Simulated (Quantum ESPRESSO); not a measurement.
AgAu: Wannier functions under several settings

```
Ag Au
1.0
     3.05738    0.00000    0.00000
     0.00000    3.05738    0.00000
     0.00000    0.00000    4.29529
Ag Au
1 1
Direct
  0.00000 0.00000 0.00000
  0.50000 0.50000 0.50000
```

The cell was built by a generator and needn't be a form met in nature.

All runs used Quantum ESPRESSO 7.5; potentials GBRV 1.5 PBEsol; k mesh 7 × 7 × 5; given cell; no spin polarisation; cutoff 762 eV; occupations fermi-dirac, width 0.05 eV.

| level | start | Wannier mesh | spread a function (Å²) | RMS miss of the bands (meV) |
| --- | --- | --- | --- | --- |
| PBEsol | atomic projections with disentanglement | 5 × 5 × 4 | ? | ? |
| PBEsol | atomic projections with disentanglement, not minimised | 5 × 5 × 4 | 1.37 | 23 |
| PBEsol | SCDM with an erfc weight | 5 × 5 × 4 | 2.54 | 66 |

**Question.** What stands in the row left open?

**Answer.** Spread a function 1.03 Å²; RMS miss of the bands 27 meV.

Caveats: the Wannier minimisation didn't converge (some runs).

For the row left open. Caveat: the k mesh is coarse; the Wannier minimisation didn't converge.

Cost: 3 timed runs behind this (inputs of 2 atoms) took 3.1 to 3.8 min of wall time each, on one thread of Intel Xeon Platinum 8375C (Ice Lake). The hosts were shared, so the times are rough.
